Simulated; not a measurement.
# RuN2: one candidate structure

Where does RuN2 go from the start given, fluorite type (Fm-3m, No. 225)?

Method: DFT PBE, scalar-relativistic, plane waves, PAW.

## (1) The starting structure

Symmetry: Fm-3m, No. 225, cubic system. The conventional cell has a = 4.779 Å, b = 4.779 Å, c = 4.779 Å, α = 90.00°, β = 90.00°, γ = 90.00°. Ru (site symmetry m-3m) is surrounded by 8 N at 2.07 Å. Around N (site symmetry -43m) lie 4 Ru at 2.07 Å.

As a file:

```
CELL_PARAMETERS angstrom
0.00000 2.38965 2.38965
2.38965 0.00000 2.38965
2.38965 2.38965 0.00000
ATOMIC_POSITIONS crystal
Ru 0.00000 0.00000 0.00000
N 0.25000 0.25000 0.25000
N 0.75000 0.75000 0.75000
```

## (2) Probe: one point at the start

input.yaml reads:

```yaml
crystal:
  lattice:
    - [0.0, 2.3896474698, 2.3896474698]
    - [2.3896474698, 0.0, 2.3896474698]
    - [2.3896474698, 2.3896474698, 0.0]
  atoms:
    - { symbol: Ru, position: [0.0, 0.0, 0.0], spin: 1.0 }
    - { symbol: "N", position: [0.25, 0.25, 0.25] }
    - { symbol: "N", position: [0.75, 0.75, 0.75] }
basis:
  ecutwfc: 420
kpoints:
  mp_grid: { grid: [6, 6, 6] }
hamiltonian:
  xc: pbe
scf:
  occupations: { method: gaussian, width: 0.1 }
  lower_state_search: "off"
output:
  forces: true
  stress: true
  eigenvalues: true
  populations: true
magnetization:
  spin_polarized: true
```

Command:

```
dft run input.yaml --threads 1 --pin off --max-ram 2560MiB --backend cpu --events-out ev --progress --plain --runs-dir out
```

The log of the run, cut to the lines that bear on the results:

```text
Warning: RAYON_NUM_THREADS=1 ignored (pool sized by the plan → 1); use --threads N
[...]
Pseudopotentials: kind: paw
Pseudopotential: Ru, paw, valence charge 16, recommended cutoff 420 eV (normal), Ru.paw
Pseudopotential: N, paw, valence charge 5, recommended cutoff 420 eV (normal), N.paw
Functional definition: PBE
[...]
Crystal: 3 atoms, lattice volume = 27.292 Å³
Basis set: ecut = 420 eV, 531 PW (Γ), exchange–correlation on 48×48×48 points (8 copies of the dense FFT grid, shifted against one another)
Bands: 18, of which v1, the nominal top of the filled ones, is band 13 counted from 1 (12 counted from 0)
Symmetry: 48 space group operations
Space group: Fm-3m (ITA 225), of the structure as read, at distance tolerance 3.0e-5 Å
Magnetic group: BNS 225.116 (UNI 1618), of the structure as read, at distance tolerance 3.0e-5 Å
k-points: 16 of 216
[...]
Starting moments: Σ|m| = 1 μB on 1 of 3 sites
[...]
SCF iter   1: F=—  HF=-6647.634011 eV  |F-HF|=—  |Δ(HF+E_count)|=         —  Δρ=1.58e-1 (↑1.58e-1 ↓1.34e-1)  dr2=2.88e1  dr2_m=1.35e-1  M=0.750 μB ∫|m|=0.776 μB  β_m=0.30  ethr=3.10e-3  ⟨swp⟩=5.5  Hψ=2742  notcnv=0
[...]
spin=Collinear: Kerker preconditioning applied to the charge; magnetization (m = ρ↑ − ρ↓) channel mixes plain (no charge-response kernel on spin).
[...]
spin-set hold released at iteration 7 (site moments contracting): the magnetisation degrees of freedom join the quasi-Newton model from the next iteration; the mixer history was flushed
[...]
SCF iter  16: F=-6643.361316 eV  HF=-6643.361316 eV  |F-HF|=9.09e-11  |Δ(HF+E_count)|=   1.45e-8  Δρ=7.78e-7 (↑7.78e-7 ↓6.23e-7)  dr2=6.71e-10  dr2_m=6.16e-12  M=0.000 μB ∫|m|=0.000 μB  ethr=5.60e-11  ⟨swp⟩=2.3  Hψ=1851  notcnv=0
WARN: the starting moments were not kept: the SCF closed with an absolute magnetisation of 1.3e-5 μB, where they sum to 1 μB in size (1 site). That is at most 0.1 of that sum. Measured as dr2_m measures the in/out step, that magnetisation stands 6.4e-11 eV from none, at or under the [...]
SCF converged after 16 iterations
Magnetization: 0.0000 μB (13.0000 up, 13.0000 down)
Absolute magnetization: 0.0000 μB (∫|ρ↑−ρ↓|, with the PAW one-centre terms)
Spin contamination: 0.0000 ħ² per cell (⟨S²⟩ above its minimum at these occupations)
Per-site moments (μB) at R_I (Å): [(-1.3860150472781823e-6, 0.8536668586611028), (5.1918775809811545e-6, 0.8536668586611028), (5.191877580901304e-6, 0.8536668586611028)]
Free energy (F): -6643.361316 eV
[...]
E sigma→0 (E₀):  -6643.353851 eV
Entropy (-TS):   -0.014930 eV (-4.977 meV/atom)
Fermi energy:    16.243087 eV
[...]
--- Forces (eV/Å), atoms counted from 1 ---
  atom   1  Ru    -0.00000000     0.00000000     0.00000000
  atom   2  N     -0.00000000     0.00000000    -0.00000000
  atom   3  N      0.00000000     0.00000000    -0.00000000
[...]
--- Stress (GPa, compression-positive) ---
       12.681702      -0.000000      -0.000000
       -0.000000      12.681702       0.000000
        0.000000       0.000000      12.681702
  P = ⅓ Tr σ = 12.6817 GPa (126.817 kbar)
--- Band table (eV; the first three rows and the last of 32) ---
  k-point 0 ↑: bands = ["-57.2321", "-27.1700", "-27.1700", "-27.1700", "-1.2779", "5.1516", "8.6638", "8.6638", "8.6638", "14.3401", "14.3401", "16.4565", "16.4565", "16.4565", "21.8422", "21.8422", "21.8422", "26.0438"]
[...]
--- Löwdin populations: 3 sites ---
  site symbol       q [e]    m [muB]
     0     Ru     14.9250    -0.0000
     1      N      5.4957     0.0000
     2      N      5.4957     0.0000
  spilling = 0.003212 (of n_electrons = 26.000000)
```

It took 5.8 s on 1 thread of Intel Xeon at 2.50GHz (Skylake/Cascade Lake), shared host; peak memory 0.3 GiB.

Per atom:

```tsv
atom	Löwdin electrons
Ru1	14.93
N2	5.50
N3	5.50
```

The probe gives pressure 12.7 GPa, largest force 0.00 eV/Å, gap on this mesh none (metal). With stress or forces this large, a rough relaxation on a coarse mesh goes ahead of the careful one.

## (3) Coarse relaxation

input.yaml, as its differences from that of step 2:

```diff
@@ -6,3 +6,3 @@
   atoms:
-    - { symbol: Ru, position: [0.0, 0.0, 0.0], spin: 1.0 }
+    - { symbol: Ru, position: [0.0, 0.0, 0.0] }
     - { symbol: "N", position: [0.25, 0.25, 0.25] }
@@ -22,4 +22,6 @@
   eigenvalues: true
-  populations: true
-magnetization:
-  spin_polarized: true
+relax:
+  adjacent_minimum: "off"
+  f_tol: 0.04
+  max_steps: 70
+  cell: { stress_tol: 0.4 }
```

Command:

```
dft run input.yaml --threads 1 --pin off --max-ram 2560MiB --backend cpu --events-out ev --progress --plain --runs-dir out
```

The log of the run:

```text
Warning: RAYON_NUM_THREADS=1 ignored (pool sized by the plan → 1); use --threads N
Engine: dft, x86_64-unknown-linux-gnu
Pseudopotentials: kind: paw
Pseudopotential: Ru, paw, valence charge 16, recommended cutoff 420 eV (normal), Ru.paw
Pseudopotential: N, paw, valence charge 5, recommended cutoff 420 eV (normal), N.paw
Functional definition: PBE
  parameter kappa = 0.804
  parameter beta = 0.06672455060314922
  exchange = pbe_x(kappa = kappa, mu = beta*pi^2/3)
  correlation = pbe_c(beta = beta)
Crystal: 3 atoms, lattice volume = 27.292 Å³
Basis set: ecut = 420 eV, 531 PW (Γ), exchange–correlation on 48×48×48 points (8 copies of the dense FFT grid, shifted against one another)
Bands: 17, of which v1, the nominal top of the filled ones, is band 13 counted from 1 (12 counted from 0)
Symmetry: 48 space group operations
Space group: Fm-3m (ITA 225), of the structure as read, at distance tolerance 3.0e-5 Å
k-points: 16 of 216
Non-local potential: Ru, projectors of the file, l = 0: 3, l = 1: 2, l = 2: 2, l = 3: 1
Non-local potential: N, projectors of the file, l = 0: 2, l = 1: 2, l = 2: 1
PAW form: soft (Blöchl's): semilocal exchange-correlation on the pseudo side does not see the compensation charge
PAW one-centre angular grid: Ru, 590 points (default); XC on 64 Gauss nodes
PAW one-centre angular grid: N, 110 points (default); XC on 64 Gauss nodes
Initial density: superposition of atomic densities (neutral atoms: chi_scale 0, normalization atom), corrected by the library's trained network
Initial wavefunctions: pseudopotential atomic-orbital guess
Functional: x = pbe(κ = 0.804, μ = 0.2195149727645171), c = pbe(β = 0.06672455060314922)
SCF iter   1: F=—  HF=-6643.362399 eV  |F-HF|=—  |Δ(HF+E_count)|=         —  Δρ=2.03e-2  dr2=3.39e-2  ethr=1.77e-3  ⟨swp⟩=5.5  Hψ=1312  notcnv=0
preconditioner: auto → LDOS  [insulator: Δε(μ)=0.102 eV  Ē_g=9.172 eV  σ=0.100 eV  W_gap=0.53  n_scr=14 (ndim 8)  ℏωp=30.2 eV  f_vac=0.016  D(μ)=2.66/eV (n_scr^D=26)  ε∞_Penn≈11.8  β→1.0]
SCF iter   2: F=—  HF=-6643.363206 eV  |F-HF|=—  |Δ(HF+E_count)|=   8.07e-4  Δρ=7.37e-3  dr2=1.84e-2  ethr=1.30e-4  ⟨swp⟩=2.3  Hψ=512  notcnv=0  defer=1
SCF iter   3: F=—  HF=-6643.361338 eV  |F-HF|=—  |Δ(HF+E_count)|=   1.87e-3  Δρ=9.92e-4  dr2=1.25e-4  ethr=7.06e-5  ⟨swp⟩=1.2  Hψ=287  notcnv=0  defer=1
SCF iter   4: F=—  HF=-6643.361339 eV  |F-HF|=—  |Δ(HF+E_count)|=   1.52e-6  Δρ=6.34e-4  dr2=1.26e-4  ethr=4.80e-7  ⟨swp⟩=2.0  Hψ=482  notcnv=0  defer=1
SCF iter   5: F=—  HF=-6643.361322 eV  |F-HF|=—  |Δ(HF+E_count)|=   1.75e-5  Δρ=3.68e-5  dr2=2.36e-7  ethr=4.80e-7  ⟨swp⟩=2.2  Hψ=410  notcnv=0  defer=1
SCF iter   6: F=—  HF=-6643.361316 eV  |F-HF|=—  |Δ(HF+E_count)|=   6.05e-6  Δρ=8.41e-6  dr2=1.94e-8  ethr=3.85e-10  ⟨swp⟩=5.9  Hψ=1263  notcnv=0
SCF iter   7: F=-6643.361316 eV  HF=-6643.361316 eV  |F-HF|=7.20e-10  |Δ(HF+E_count)|=  4.47e-10  Δρ=1.62e-6  dr2=8.90e-10  ethr=7.44e-11  ⟨swp⟩=2.0  Hψ=822  notcnv=0
SCF 1 converged in 7 iterations: F = -6643.361316 eV  dr2 = 8.90e-10
relax step   1: F+E_penalty+E_count = -6643.36131572 eV  Δ(F+E_penalty+E_count) = +0.000e0 eV  max|allowed force component| = 2.005e-17 eV/Å  Δτ_max = 0.0000 Å  P = +12.682 GPa  Ω = 27.292 Å³  (7 SCF iters, dr2 threshold 1.00e-7 eV, accepted)
Crystal: 3 atoms, lattice volume = 28.180 Å³
Basis set: ecut = 420 eV, 537 PW (Γ), exchange–correlation on 48×48×48 points (8 copies of the dense FFT grid, shifted against one another)
Initial density: handed on by an earlier stage of this run
Initial wavefunctions: those handed on with the density
iter 1 solved again at ethr=4.91e-4 eV; its pass at ethr=3.10e-3 eV (dr2=1.28e-1 eV) is discarded
SCF iter   1: F=—  HF=-6643.411784 eV  |F-HF|=—  |Δ(HF+E_count)|=         —  Δρ=1.96e-2  dr2=1.34e-1  ethr=4.91e-4  ⟨swp⟩=1.0  Hψ=1507  notcnv=0
preconditioner: auto → LDOS  [metal: Δε(μ)=0.082 eV  Ē_g=8.901 eV  σ=0.100 eV  W_gap=0.41  n_scr=14 (ndim 8)  ℏωp=29.7 eV  f_vac=0.023  D(μ)=2.05/eV (n_scr^D=14)  β→1.0]
SCF iter   2: F=—  HF=-6643.400001 eV  |F-HF|=—  |Δ(HF+E_count)|=   1.18e-2  Δρ=1.08e-2  dr2=3.78e-2  ethr=4.91e-4  ⟨swp⟩=2.2  Hψ=370  notcnv=0
SCF iter   3: F=—  HF=-6643.397557 eV  |F-HF|=—  |Δ(HF+E_count)|=   2.44e-3  Δρ=1.82e-3  dr2=1.11e-3  ethr=1.45e-4  ⟨swp⟩=1.0  Hψ=288  notcnv=0
SCF iter   4: F=—  HF=-6643.397431 eV  |F-HF|=—  |Δ(HF+E_count)|=   1.26e-4  Δρ=1.80e-4  dr2=5.76e-6  ethr=4.28e-6  ⟨swp⟩=1.6  Hψ=346  notcnv=0
SCF iter   5: F=—  HF=-6643.397422 eV  |F-HF|=—  |Δ(HF+E_count)|=   8.96e-6  Δρ=2.77e-5  dr2=1.19e-7  ethr=1.15e-9  ⟨swp⟩=6.7  Hψ=1367  notcnv=0
SCF iter   6: F=-6643.397422 eV  HF=-6643.397422 eV  |F-HF|=3.90e-8  |Δ(HF+E_count)|=   1.12e-7  Δρ=1.19e-5  dr2=5.06e-8  ethr=4.56e-10  ⟨swp⟩=2.5  Hψ=946  notcnv=0
SCF 2 converged in 6 iterations: F = -6643.397422 eV  dr2 = 5.06e-8
relax step   2: F+E_penalty+E_count = -6643.39742183 eV  Δ(F+E_penalty+E_count) = -3.611e-2 eV  max|allowed force component| = 2.190e-16 eV/Å  Δτ_max = 0.0000 Å  P = +2.019 GPa  Ω = 28.180 Å³  energy of the carried Pulay correction = -3.828e-3 eV  (6 SCF iters, dr2 threshold 3.00e-7 eV, accepted)
Crystal: 3 atoms, lattice volume = 28.355 Å³
iter 1 solved again at ethr=2.00e-5 eV; its pass at ethr=3.10e-3 eV (dr2=5.20e-3 eV) is discarded
SCF iter   1: F=—  HF=-6643.398382 eV  |F-HF|=—  |Δ(HF+E_count)|=         —  Δρ=3.85e-3  dr2=5.24e-3  ethr=2.00e-5  ⟨swp⟩=1.0  Hψ=1280  notcnv=0
preconditioner: auto → LDOS  [metal: Δε(μ)=0.089 eV  Ē_g=8.858 eV  σ=0.100 eV  W_gap=0.47  n_scr=14 (ndim 8)  ℏωp=29.6 eV  f_vac=0.023  D(μ)=2.74/eV (n_scr^D=26)  β→1.0]
SCF iter   2: F=—  HF=-6643.397857 eV  |F-HF|=—  |Δ(HF+E_count)|=   5.25e-4  Δρ=1.10e-3  dr2=3.20e-4  ethr=2.00e-5  ⟨swp⟩=1.0  Hψ=272  notcnv=0
SCF iter   3: F=—  HF=-6643.397860 eV  |F-HF|=—  |Δ(HF+E_count)|=   2.44e-6  Δρ=3.31e-4  dr2=3.35e-5  ethr=1.23e-6  ⟨swp⟩=2.4  Hψ=399  notcnv=0
SCF iter   4: F=—  HF=-6643.397847 eV  |F-HF|=—  |Δ(HF+E_count)|=   1.26e-5  Δρ=4.53e-5  dr2=6.09e-7  ethr=1.29e-7  ⟨swp⟩=1.3  Hψ=337  notcnv=0
SCF iter   5: F=-6643.397847 eV  HF=-6643.397847 eV  |F-HF|=6.38e-10  |Δ(HF+E_count)|=   2.03e-8  Δρ=4.79e-6  dr2=3.96e-9  ethr=1.15e-9  ⟨swp⟩=5.1  Hψ=1093  notcnv=0
SCF 3 converged in 5 iterations: F = -6643.397847 eV  dr2 = 3.96e-9
relax step   3: F+E_penalty+E_count = -6643.39784705 eV  Δ(F+E_penalty+E_count) = -4.252e-4 eV  max|allowed force component| = 3.670e-16 eV/Å  Δτ_max = 0.0000 Å  P = +0.125 GPa  Ω = 28.355 Å³  energy of the carried Pulay correction = -4.567e-3 eV  (5 SCF iters, dr2 threshold 3.00e-7 eV, accepted)
Initial wavefunctions: pseudopotential atomic-orbital guess (no wavefunctions were taken with the density)
iter 1 solved again at ethr=5.49e-8 eV; its pass at ethr=3.10e-3 eV (dr2=1.43e-5 eV) is discarded
SCF iter   1: F=—  HF=-6643.403222 eV  |F-HF|=—  |Δ(HF+E_count)|=         —  Δρ=3.10e-4  dr2=7.72e-6  ethr=5.49e-8  ⟨swp⟩=3.8  Hψ=2058  notcnv=0
preconditioner: auto → LDOS  [metal: Δε(μ)=0.084 eV  Ē_g=8.860 eV  σ=0.100 eV  W_gap=0.45  n_scr=14 (ndim 8)  ℏωp=29.6 eV  f_vac=0.020  D(μ)=2.93/eV (n_scr^D=50)  β→1.0]
SCF iter   2: F=—  HF=-6643.403229 eV  |F-HF|=—  |Δ(HF+E_count)|=   6.73e-6  Δρ=1.13e-4  dr2=3.80e-6  ethr=2.97e-8  ⟨swp⟩=2.0  Hψ=399  notcnv=0
SCF iter   3: F=—  HF=-6643.403227 eV  |F-HF|=—  |Δ(HF+E_count)|=   1.84e-6  Δρ=1.75e-5  dr2=5.40e-8  ethr=1.46e-8  ⟨swp⟩=1.0  Hψ=272  notcnv=0
SCF iter   4: F=—  HF=-6643.403227 eV  |F-HF|=—  |Δ(HF+E_count)|=   2.00e-7  Δρ=9.47e-6  dr2=2.81e-8  ethr=2.08e-10  ⟨swp⟩=2.4  Hψ=484  notcnv=0
SCF iter   5: F=-6643.403227 eV  HF=-6643.403227 eV  |F-HF|=6.91e-11  |Δ(HF+E_count)|=   3.12e-9  Δρ=8.57e-7  dr2=6.10e-11  ethr=7.38e-12  ⟨swp⟩=3.7  Hψ=1057  notcnv=0
SCF 4 converged in 5 iterations: F = -6643.403227 eV  dr2 = 6.10e-11
relax step   4: F+E_penalty+E_count = -6643.40322705 eV  Δ(F+E_penalty+E_count) = -5.380e-3 eV  max|allowed force component| = 3.762e-16 eV/Å  Δτ_max = 0.0000 Å  P = +0.366 GPa  Ω = 28.355 Å³  stress off target by 3.66e-1 GPa  SCF on the basis re-selected at this cell (its energy is not comparable with the rows above)  (5 SCF iters)
basis re-selected at this cell: Δ(F+E_penalty+E_count) = -5.380e-3 eV, ΔP = +0.241 GPa vs the last step (what re-selecting the basis moved, of the pressure what is left beyond the Pulay correction that the steps carried, after the strain that the cell walked since its last selection, with what the two solves' SCF thresholds leave and, on support functions, any second-order correction that the steps lacked; it is no measure of the basis error at this ecutwfc). This SCF's stress stands 3.66e-1 GPa from its target on what of the cell is left free (relax.cell.stress_tol is 4.00e-1 GPa) and its largest allowed force component is 3.76e-16 eV/Å (relax.f_tol is 4.00e-2 eV/Å): within both
SCF converged after 5 iterations
Free energy (F): -6643.403227 eV
Harris-Foulkes:  -6643.403227 eV  (|F-HF|=6.91e-11)
Internal energy: -6643.388608 eV  (E = F + TS)
E sigma→0 (E₀):  -6643.395917 eV
Entropy (-TS):   -0.014620 eV (-4.873 meV/atom)
Fermi energy:    15.385892 eV
--- Per-component energies (eV) ---
  E_band       = -113.333069
  E_kinetic    = 765.742098
  E_local      = -1878.438129  (includes V_loc(G=0)·N_el)
  E_nonlocal   = 434.813537
  E_hartree    = 604.699610
  E_xc         = -307.992636
  E_vxc        = -388.455076  (∫ρ·V_xc dr)
  E_paw        = -3712.708958  (= ΣΔE_a)
  E_vpaw       = -256.394774  (= ΣTr[D̂ρ^β])
  E_aug_tail   = 0.000047  (compensation charges beyond the density's cutoff)
  E_ewald      = -2549.504176
  E_smearing   = -0.014620  (= −TS)
  E_closure    = 0.000000  (closes the sum)
  Σ components = -6643.403227   (vs F -6643.403227, Δ=0.00e0)
--- Forces (eV/Å), atoms counted from 1 ---
  atom   1  Ru    -0.00000000     0.00000000    -0.00000000
  atom   2  N     -0.00000000    -0.00000000    -0.00000000
  atom   3  N      0.00000000     0.00000000     0.00000000
  max |Σ_I F_I| component: 1.85e-17 eV/Å
--- Stress (GPa, compression-positive) ---
        0.365526       0.000000       0.000000
        0.000000       0.365526       0.000000
        0.000000       0.000000       0.365526
  P = ⅓ Tr σ = 0.3655 GPa (3.655 kbar)
--- Band table (eV; the first three rows and the last of 16) ---
  k-point 0: bands = ["-58.0191", "-27.9488", "-27.9488", "-27.9488", "-1.7858", "4.2970", "8.1568", "8.1568", "8.1568", "13.6018", "13.6018", "15.6218", "15.6218", "15.6218", "20.7077", "20.7077", "20.7077"]
  k-point 1: bands = ["-58.0170", "-27.9783", "-27.9532", "-27.9532", "-1.3813", "3.3386", "8.4361", "8.4361", "9.5944", "13.0335", "13.0335", "14.8011", "15.9578", "15.9578", "19.4383", "20.3364", "20.3364"]
  k-point 2: bands = ["-58.0130", "-28.0368", "-27.9620", "-27.9620", "-0.4105", "2.0942", "8.9857", "8.9857", "11.8445", "12.7380", "12.7380", "13.1559", "15.3232", "15.3232", "17.6849", "20.1831", "20.1831"]
  k-point 15: bands = ["-58.0083", "-28.0470", "-28.0100", "-27.9916", "1.1511", "1.2609", "7.9703", "9.6972", "11.3291", "11.8826", "12.1003", "14.6040", "15.6256", "16.5442", "17.5439", "18.6864", "19.9283"]
--- Relaxed structure (3 steps of the walk, 3 accepted, 1 SCFs on fresh bases) ---
  F+E_penalty+E_count = -6643.40322705 eV   max|allowed force component| = 3.762e-16 eV/Å   (the final SCF, on the basis selected at the relaxed cell)
  cell:  # Å, volume = 28.3548 Å³
    - [3.0253771445317573e-34, 2.420280129879564, 2.420280129879564]
    - [2.420280129879564, 1.0509204817847155e-33, 2.420280129879564]
    - [2.420280129879564, 2.420280129879564, 1.378935056402369e-33]
  atoms:
    - { symbol: Ru, position: [-6.208137952060599e-35, 2.1784014140840896e-35, 5.207699887944903e-35] }
    - { symbol: N, position: [0.25, 0.25, 0.25] }
    - { symbol: N, position: [0.7499999999999999, 0.7499999999999999, 0.7499999999999999] }
```

Wall time 7.9 s (1 thread of Intel Xeon at 2.50GHz (Skylake/Cascade Lake), shared host); peak memory 0.31 GiB.

The steps of the relaxation:

| step | energy from step 1 (eV/cell) | largest force component (eV/Å) | pressure (GPa) | volume (Å³) |
| --- | --- | --- | --- | --- |
| 1 | 0.0000 | 0.0000 | 12.68 | 27.29 |
| 2 | -0.0361 | 0.0000 | 2.02 | 28.18 |
| 3 | -0.0365 | 0.0000 | 0.12 | 28.35 |
| 4 | -0.0419 | 0.0000 | 0.37 | 28.35 |

Step 1 is the start. Step 4 repeats the geometry before it on a plane-wave basis chosen anew for that cell, so its energy need not be comparable with the rows above.

Lengths and angles in the start's conventional setting:

|  | before | after | change |
| --- | --- | --- | --- |
| a (Å) | 4.779 | 4.841 | +1.3 % |
| b (Å) | 4.779 | 4.841 | +1.3 % |
| c (Å) | 4.779 | 4.841 | +1.3 % |
| volume (Å³/atom) | 9.10 | 9.45 | +3.9 % |
| shortest distance (Å) | 2.069 | 2.096 | +1.3 % |
| space group (0.01 Å) | Fm-3m | Fm-3m | same |

Forces and stress were held to the start's 48 operations: a distortion of lower symmetry was not tested.

(Part 1 of 2 ends here.)
